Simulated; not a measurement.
Structure: a free-standing honeycomb monolayer of KBr, at its r2SCAN minimum. In-plane lattice: a = 5.428 Å, b = 5.428 Å, γ = 120.0°; thickness between the outer nuclei 0.01 Å. K has 3 Br at 3.13 Å; Br has 3 K at 3.13 Å.

```yaml
crystal:
  lattice:
    - [5.42802, 0.00000, 0.00000]
    - [-2.71401, 4.70081, 0.00000]
    - [0.00000, 0.00000, 24.60000]
  atoms:
    - { symbol: K, position: [0.33333, 0.66667, 0.33350] }
    - { symbol: Br, position: [0.66667, 0.33333, 0.33316] }
```
The sheet repeats along a and b alone.

The questions ask for values computed with an electronic-structure code on this geometry. The cell comes from a prototype generator: it can be a known phase or a hypothetical one. No magnetic order is allowed.

Given (6×6×1 mesh): With r2SCAN the valence top lies at K and the conduction bottom at Γ, 5.17 eV higher; the smallest vertical gap, at Γ, is 5.20 eV.

Problem. How does the gap change from r2SCAN to PBE+SOC (6×6×1)?

Solution. PBE+SOC gives an indirect gap of 4.27 eV, from M to Γ; the least direct gap is 4.30 eV at Γ. Spin-orbit coupling itself accounts for -0.09 eV. The gap differs by -0.90 eV from r2SCAN's.

Problem. What does HSE06 give for the gap (6×6×1 mesh)?

Solution. With HSE06 the valence top lies at K and the conduction bottom at Γ, 5.43 eV higher; the smallest vertical gap, at Γ, is 5.45 eV. The gap differs by +0.26 eV from r2SCAN's.

Problem. Estimate the gap with HSE06+SOC on 6×6×1.

Solution. The HSE06+SOC gap is indirect, 5.33 eV (M to Γ), below the direct gap of 5.35 eV at Γ. Spin-orbit coupling itself accounts for -0.10 eV. The gap differs by +0.16 eV from r2SCAN's.

Problem. How does the gap change from r2SCAN to PBE0 (6×6×1)?

Solution. The PBE0 gap is indirect, 6.14 eV (K to Γ), below the direct gap of 6.16 eV at Γ. The gap differs by +0.97 eV from r2SCAN's.

Only the levels marked +SOC include spin-orbit coupling.

Set aside, since their points miss a band edge that the other levels read or their mesh is too coarse: LC-ωPBE, Hartree-Fock.

Cost: 8 timed runs behind this (inputs of 2 atoms) took 3.2 to 38 s of wall time each (median 11 s), on 2 threads of AMD EPYC 7R13 (Zen 3), plus one NVIDIA H100 GPU for 6 of the runs. Of these: r2SCAN relaxation, 3.2 s on one NVIDIA H100 GPU, with 2 threads; PBE band structure, 6.2 s on 2 threads; r2SCAN single point, 9.4 s on 2 threads; PBE relaxation, 12 s on one NVIDIA H100 GPU, with 2 threads; HSE06 single point, 25 s on one NVIDIA H100 GPU, with 2 threads; PBE0 single point, 27 s on one NVIDIA H100 GPU, with 2 threads. This isn't a like-for-like benchmark. The hosts were shared, so the times are rough. The program was a development build.
